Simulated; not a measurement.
# TaF3: a short molecular-dynamics run

A trajectory of TaF3, a slab with 12 atoms that was not relaxed first: 60 steps of 0.5 fs under a Nosé-Hoover thermostat at 600 K.

Method: DFT PBE, plane waves, PAW, scalar-relativistic, no spin polarisation.

## (1) The structure to begin with

The cell holds 12 atoms (F9Ta3): a = 3.853 Å, b = 3.925 Å, c = 27.195 Å, α = 90.00°, β = 90.00°, γ = 89.68°.

Structure file:

```xyz
12
Lattice="3.8528 0.0000 0.0000 0.0217 -3.9252 0.0000 0.0000 0.0000 27.1953" Properties=species:S:1:pos:R:3 pbc="T T T"
Ta    3.7709   -3.8363   10.6408
Ta    3.7425   -3.8055   14.4569
Ta    3.6220   -3.8168   18.3829
F     2.0628   -3.9051   10.6284
F     1.7763   -3.8448   14.4113
F     1.6637   -3.8127   18.4490
F     0.1027   -0.0408    8.6442
F     3.6413   -3.8883   12.5017
F     3.7605   -3.9197   16.3308
F     3.7458   -2.0700   10.5994
F     3.7491   -1.8964   14.5489
F     3.5311   -1.8420   18.5510
```

## (2) Molecular dynamics

input.yaml

```yaml
crystal:
  lattice:
    - [3.852811, 0.0, 0.0]
    - [0.021724, -3.925166, 0.0]
    - [0.0, 0.0, 27.19528427]
  atoms:
    - { symbol: Ta, position: [0.973228, 0.977371, 0.39127548] }
    - { symbol: Ta, position: [0.965915, 0.969522, 0.53159623] }
    - { symbol: Ta, position: [0.934613, 0.97239, 0.67595909] }
    - { symbol: F, position: [0.529785, 0.994891, 0.39081718] }
    - { symbol: F, position: [0.455521, 0.979527, 0.52991833] }
    - { symbol: F, position: [0.426342, 0.971343, 0.67839063] }
    - { symbol: F, position: [0.026599, 0.010385, 0.31785801] }
    - { symbol: F, position: [0.939506, 0.990602, 0.45970134] }
    - { symbol: F, position: [0.97042, 0.998613, 0.60049952] }
    - { symbol: F, position: [0.969239, 0.527363, 0.38975214] }
    - { symbol: F, position: [0.970345, 0.483143, 0.53497881] }
    - { symbol: F, position: [0.913858, 0.469278, 0.68214199] }
kpoints:
  mp_grid: { grid: [4, 4, 1] }
magnetization:
  spin_polarized: false
scf:
  occupations: { method: gaussian, width: 0.1 }
hamiltonian:
  pseudopotentials: { kind: paw }
  xc: pbe
basis:
  ecutwfc: 420
md:
  timestep: 0.5
  n_steps: 60
  ensemble: nvt_nose_hoover
  temperature: 600.0
  initial_velocities: maxwell_boltzmann
  seed: 44695
```

Run with:

```bash
dft run input.yaml --threads 2 --pin off --max-ram 2560MiB --backend cpu --events-out ev --progress --plain --runs-dir out
```

The program printed, cut to the lines that bear on the results:

```text
Warning: md: disabling space-group detection — thermal motion breaks the input geometry's symmetry, so no spatial operation reduces the k-mesh or symmetrises the density; time reversal is kept, so that k and −k are solved as one point where they differ and the mesh holds both, and exact [...]
Warning: RAYON_NUM_THREADS=2 ignored (pool sized by the plan → 2); use --threads N
[...]
Pseudopotentials: kind: paw
Pseudopotential: Ta, paw, valence charge 13, recommended cutoff 420 eV (normal), Ta.paw
Pseudopotential: F, paw, valence charge 7, recommended cutoff 420 eV (normal), F.paw
Functional definition: PBE
[...]
Crystal: 12 atoms, lattice volume = 411.272 Å³
Basis set: ecut = 420 eV, 8099 PW (Γ), exchange–correlation on 54×54×384 points (8 copies of the dense FFT grid, shifted against one another)
Bands: 63, of which v1, the nominal top of the filled ones, is band 51 counted from 1 (50 counted from 0)
Symmetry: 1 space group operations
k-points: 10 of 16 (time reversal used)
[...]
SCF iter   1: F=—  HF=-37070.313160 eV  |F-HF|=—  |Δ(HF+E_count)|=         —  Δρ=1.66e-2  dr2=1.86e1  ethr=1.77e-3  ⟨swp⟩=8.2  Hψ=2992  notcnv=0
[...]
md step     0: t =     0.00 fs  T =   600.0 K  F+E_penalty+E_count = -37070.09763417 eV  E_kin = 0.853116 eV  conserved = -37069.24451817 eV  (13 SCF iters)
[...]
md step     1: t =     0.50 fs  T =   595.8 K  F+E_penalty+E_count = -37070.09166581 eV  E_kin = 0.847154 eV  conserved = -37069.24451211 eV  (8 SCF iters)
[...]
md step     2: t =     1.00 fs  T =   607.1 K  F+E_penalty+E_count = -37070.10779418 eV  E_kin = 0.863245 eV  conserved = -37069.24454930 eV  (8 SCF iters)
[... from here on, the SCF cycles and remarks between the steps are left out ...]
```

## (3) The output, continued

Output, continued, cut to the lines that bear on the results:

```text
md step     3: t =     1.50 fs  T =   633.5 K  F+E_penalty+E_count = -37070.14542345 eV  E_kin = 0.900796 eV  conserved = -37069.24462765 eV  (10 SCF iters)
[...]
md step    17: t =     8.50 fs  T =  1657.4 K  F+E_penalty+E_count = -37071.60897522 eV  E_kin = 2.356585 eV  conserved = -37069.24669101 eV  (3 SCF iters)
[...]
md step    31: t =    15.50 fs  T =  1324.4 K  F+E_penalty+E_count = -37071.17607048 eV  E_kin = 1.883143 eV  conserved = -37069.24607364 eV  (4 SCF iters)
[...]
md step    45: t =    22.50 fs  T =   694.5 K  F+E_penalty+E_count = -37070.31507951 eV  E_kin = 0.987511 eV  conserved = -37069.24480159 eV  (4 SCF iters)
[...]
md step    59: t =    29.50 fs  T =  1639.2 K  F+E_penalty+E_count = -37071.71524386 eV  E_kin = 2.330671 eV  conserved = -37069.24637251 eV  (4 SCF iters)
[...]
md step    60: t =    30.00 fs  T =  1694.2 K  F+E_penalty+E_count = -37071.80037029 eV  E_kin = 2.408950 eV  conserved = -37069.24642580 eV  (10 SCF iters)
SCF converged after 10 iterations
Free energy (F): -37071.800370 eV
[...]
E sigma→0 (E₀):  -37071.765284 eV
Entropy (-TS):   -0.070173 eV (-5.848 meV/atom)
Fermi energy:    1.996675 eV
[...]
--- Forces (eV/Å), atoms counted from 1 ---
  atom   1  Ta    -1.43907408     3.25032796    -1.47311737
  atom   2  Ta     1.66464912     1.34702824     0.13238939
  atom   3  Ta     0.41471653    -0.32000884     2.33304699
  atom   4  F      1.11373318     0.14769780     0.02372496
  atom   5  F     -2.01786244    -0.24935500     0.02418313
  atom   6  F     -1.02918871    -0.00469250     0.13097575
  atom   7  F      0.03966008     0.30293435    -1.56081866
  atom   8  F      0.23803962     0.13786281     1.28514483
[...]
--- MD trajectory: 60 steps, t = 0.0 → 30.0 fs ---
  final state: T = 1694.2 K   F+E_penalty+E_count = -37071.80037029 eV   E_kin = 2.408950 eV
  conserved energy: peak-to-peak 2.293e-3 eV (1.911e-4 eV/atom) over 30.0 fs
```

It took 11 min on 2 threads of Arm Neoverse N1, shared host; peak memory 0.85 GiB.

## (4) What the atoms did

The trajectory, every 5 steps (energies from step 0); msd is the mean square displacement from the start, the centre of mass held:

```
time (fs)  T (K)  potential energy change (meV/atom)  conserved energy change (meV/atom)  msd F (Å²)  msd Ta (Å²)
      0.0    600                                 0.0                                0.00       0.000        0.000
      2.5    728                               -15.2                               -0.03       0.001        0.000
      5.0   1123                               -62.2                               -0.11       0.003        0.000
      7.5   1538                              -111.5                               -0.17       0.007        0.000
     10.0   1760                              -138.6                               -0.19       0.014        0.001
     12.5   1705                              -133.2                               -0.18       0.025        0.001
     15.0   1403                               -98.9                               -0.14       0.037        0.001
     17.5   1000                               -52.5                               -0.08       0.049        0.002
     20.0    708                               -18.8                               -0.03       0.059        0.003
     22.5    695                               -18.1                               -0.02       0.065        0.003
     25.0    964                               -51.1                               -0.07       0.068        0.004
     27.5   1359                               -99.7                               -0.13       0.068        0.005
     30.0   1694                              -141.9                               -0.16       0.068        0.006
```

time (fs), T (K) and a bar:
```
      0.0        600 
      1.5        634 #
      2.5        728 ###
      4.0        948 #########
      5.0       1123 #############
      6.5       1386 ####################
      8.0       1602 ##########################
      9.0       1703 ############################
     10.5       1772 ##############################
     11.5       1761 ##############################
     13.0       1661 ###########################
     14.5       1478 ######################
     15.5       1324 ###################
     17.0       1079 ############
     18.5        858 #######
     19.5        747 ####
     21.0        664 ##
     22.0        672 ##
     23.5        775 ####
     25.0        964 #########
     26.0       1118 #############
     27.5       1359 ###################
     28.5       1509 #######################
     30.0       1694 ############################
```

## (5) Positions and forces

Positions (Å) and forces (eV/Å):

```xyz
12
Lattice="3.853 0.000 0.000 0.022 -3.925 0.000 0.000 0.000 27.195" Properties=species:S:1:pos:R:3:forces:R:3 pbc="T T T" time_fs=4.0 T=948 dE=-0.4959
Ta    3.775   -3.836   10.634    7.725   -6.764   -5.908
Ta    3.747   -3.802   14.453   -2.452   -1.864    0.733
Ta    3.622   -3.813   18.379   -1.571    0.370    2.272
F     2.028   -3.935   10.655   -7.595    0.029    0.181
F     1.759   -3.906   14.445    2.409    0.266   -0.070
F     1.663   -3.809   18.439    1.306    0.023   -0.086
F     0.091   -0.051    8.665   -0.053    0.111    1.560
F     3.638   -3.896   12.534    0.053    0.093    0.274
F     3.751   -3.898   16.360    0.186   -0.015    1.381
F     3.748   -2.060   10.567    0.013    6.484    0.436
F     3.746   -1.889   14.585   -0.062    1.484   -0.316
F     3.520   -1.848   18.555    0.041   -0.216   -0.457
12
Lattice="3.853 0.000 0.000 0.022 -3.925 0.000 0.000 0.000 27.195" Properties=species:S:1:pos:R:3:forces:R:3 pbc="T T T" time_fs=7.5 T=1538 dE=-1.3385
Ta    3.784   -3.840   10.624    3.349   -4.737   -4.411
Ta    3.750   -3.801   14.450   -2.470   -1.453    2.217
Ta    3.622   -3.809   18.377   -1.313    0.067    2.647
F     1.948   -3.962   10.680   -3.343    0.306    0.158
F     1.758   -3.957   14.475    2.489    0.410   -0.114
F     1.671   -3.806   18.429    0.999    0.025   -0.083
F     0.081   -0.060    8.693   -0.025    0.158    0.854
F     3.636   -3.903   12.565    0.063    0.098   -1.322
F     3.745   -3.879   16.395    0.230    0.021    0.293
F     3.751   -2.009   10.542    0.023    4.085    0.595
F     3.743   -1.872   14.615   -0.059    0.932   -0.376
F     3.511   -1.855   18.556    0.057    0.088   -0.458
12
Lattice="3.853 0.000 0.000 0.022 -3.925 0.000 0.000 0.000 27.195" Properties=species:S:1:pos:R:3:forces:R:3 pbc="T T T" time_fs=11.0 T=1772 dE=-1.6855
Ta    3.795   -3.848   10.610   -0.986   -2.076   -2.709
Ta    3.751   -3.800   14.449   -1.827   -0.824    3.377
Ta    3.620   -3.805   18.376   -0.848   -0.231    3.144
F     1.846   -3.986   10.705    0.882    0.463    0.136
F     1.774   -4.006   14.504    1.910    0.546   -0.126
F     1.686   -3.803   18.419    0.434    0.027   -0.077
F     0.071   -0.067    8.726    0.009    0.223   -0.286
F     3.634   -3.909   12.588    0.034    0.087   -2.530
F     3.739   -3.860   16.432    0.330    0.035   -0.797
F     3.753   -1.933   10.521    0.029    1.177    0.727
F     3.740   -1.850   14.643   -0.058    0.190   -0.401
F     3.503   -1.862   18.554    0.091    0.382   -0.460
12
Lattice="3.853 0.000 0.000 0.022 -3.925 0.000 0.000 0.000 27.195" Properties=species:S:1:pos:R:3:forces:R:3 pbc="T T T" time_fs=15.0 T=1403 dE=-1.1872
Ta    3.807   -3.858   10.593   -5.580    1.317   -0.806
Ta    3.750   -3.800   14.450   -0.633    0.201    3.886
Ta    3.618   -3.800   18.379   -0.216   -0.521    3.667
F     1.739   -4.010   10.735    5.455    0.329    0.363
F     1.805   -4.057   14.536    0.741    0.371   -0.102
F     1.705   -3.799   18.407   -0.342    0.027   -0.053
F     0.059   -0.074    8.760    0.035    0.284   -2.010
F     3.631   -3.915   12.595   -0.029    0.039   -3.057
F     3.736   -3.838   16.467    0.468    0.052   -1.778
F     3.756   -1.838   10.502   -0.012   -2.130    0.745
F     3.736   -1.823   14.671   -0.029   -0.615   -0.404
F     3.493   -1.866   18.549    0.141    0.645   -0.451
12
Lattice="3.853 0.000 0.000 0.022 -3.925 0.000 0.000 0.000 27.195" Properties=species:S:1:pos:R:3:forces:R:3 pbc="T T T" time_fs=19.0 T=798 dE=-0.3496
Ta    3.814   -3.866   10.576   -8.648    4.806    0.354
Ta    3.749   -3.800   14.454    0.563    1.210    3.437
Ta    3.615   -3.797   18.384    0.322   -0.704    3.858
F     1.676   -4.032   10.768    8.637   -0.047    0.860
F     1.841   -4.106   14.566   -0.544   -0.072   -0.064
F     1.721   -3.795   18.395   -1.010    0.018    0.000
F     0.048   -0.078    8.779    0.029    0.311   -3.514
F     3.629   -3.921   12.577   -0.093    0.009   -2.494
F     3.736   -3.816   16.488    0.583    0.095   -2.263
F     3.759   -1.761   10.489   -0.092   -5.241    0.657
F     3.732   -1.801   14.696    0.069   -1.160   -0.412
F     3.485   -1.865   18.539    0.183    0.776   -0.419
12
Lattice="3.853 0.000 0.000 0.022 -3.925 0.000 0.000 0.000 27.195" Properties=species:S:1:pos:R:3:forces:R:3 pbc="T T T" time_fs=22.5 T=695 dE=-0.2174
Ta    3.814   -3.871   10.561   -8.145    6.621    0.434
Ta    3.749   -3.799   14.461    1.379    1.478    2.541
Ta    3.613   -3.794   18.391    0.614   -0.730    3.632
F     1.676   -4.051   10.802    8.216   -0.259    1.028
F     1.870   -4.148   14.593   -1.471   -0.039   -0.071
F     1.729   -3.792   18.384   -1.354    0.010    0.048
F     0.038   -0.080    8.772    0.022    0.322   -3.873
F     3.626   -3.926   12.546   -0.129    0.034   -1.359
F     3.741   -3.796   16.492    0.617    0.146   -2.165
F     3.761   -1.728   10.482   -0.124   -6.850    0.574
F     3.728   -1.790   14.715    0.169   -1.475   -0.417
F     3.480   -1.859   18.528    0.207    0.744   -0.371
12
Lattice="3.853 0.000 0.000 0.022 -3.925 0.000 0.000 0.000 27.195" Properties=species:S:1:pos:R:3:forces:R:3 pbc="T T T" time_fs=26.0 T=1118 dE=-0.8402
Ta    3.809   -3.871   10.546   -5.144    6.050   -0.190
Ta    3.749   -3.798   14.468    1.784    1.553    1.384
Ta    3.612   -3.791   18.401    0.676   -0.613    3.105
F     1.725   -4.071   10.842    5.135   -0.124    0.674
F     1.890   -4.191   14.618   -2.006   -0.087   -0.010
F     1.728   -3.788   18.374   -1.387    0.004    0.088
F     0.029   -0.079    8.742    0.029    0.326   -3.148
F     3.623   -3.930   12.507   -0.058    0.078   -0.063
F     3.748   -3.776   16.483    0.575    0.192   -1.599
F     3.762   -1.736   10.479   -0.077   -6.437    0.500
F     3.726   -1.788   14.731    0.255   -1.509   -0.429
F     3.475   -1.849   18.515    0.217    0.569   -0.311
12
Lattice="3.853 0.000 0.000 0.022 -3.925 0.000 0.000 0.000 27.195" Properties=species:S:1:pos:R:3:forces:R:3 pbc="T T T" time_fs=30.0 T=1694 dE=-1.7027
Ta    3.799   -3.867   10.529   -1.439    3.250   -1.473
Ta    3.751   -3.794   14.478    1.665    1.347    0.132
Ta    3.610   -3.789   18.414    0.415   -0.320    2.333
F     1.819   -4.095   10.893    1.114    0.148    0.024
F     1.897   -4.239   14.647   -2.018   -0.249    0.024
F     1.717   -3.784   18.363   -1.029   -0.005    0.131
F     0.018   -0.076    8.686    0.040    0.303   -1.561
F     3.619   -3.935   12.462    0.238    0.138    1.285
F     3.762   -3.751   16.460    0.470    0.237   -0.625
F     3.763   -1.793   10.480    0.023   -3.925    0.395
F     3.726   -1.796   14.746    0.309   -1.155   -0.446
F     3.472   -1.833   18.498    0.213    0.232   -0.220
```

## (6) What came out

```
                              quantity                            value
                                length               60 steps of 0.5 fs
      temperature, first and last step                   600 and 1694 K
              temperature, second half  mean 1054 K, from 662 to 1694 K
         potential energy, second half      -61 meV/atom from the start
largest change of the conserved energy                    0.19 meV/atom
 mean square displacement, second half             F 0.060, Ta 0.003 Å²
```

In words: Against a set 600 K the second half averages 1054 K with a spread of 317 K (in equilibrium 12 atoms would scatter by about 148 K, over a far longer run); the potential energy of that half lies 61 meV/atom under the start, so the atoms have moved to lower-lying arrangements, and the energy set free heats the cell. The conserved energy strays from its start by at most 0.19 meV/atom, 0.1 % of the mean kinetic energy, so a step of 0.5 fs is short enough over this time. The farthest move is 0.48 Å, against a mean nearest distance of 1.9 Å at the start: no atom has changed site so far. Averages from a run of 30 fs with 12 atoms are rough.
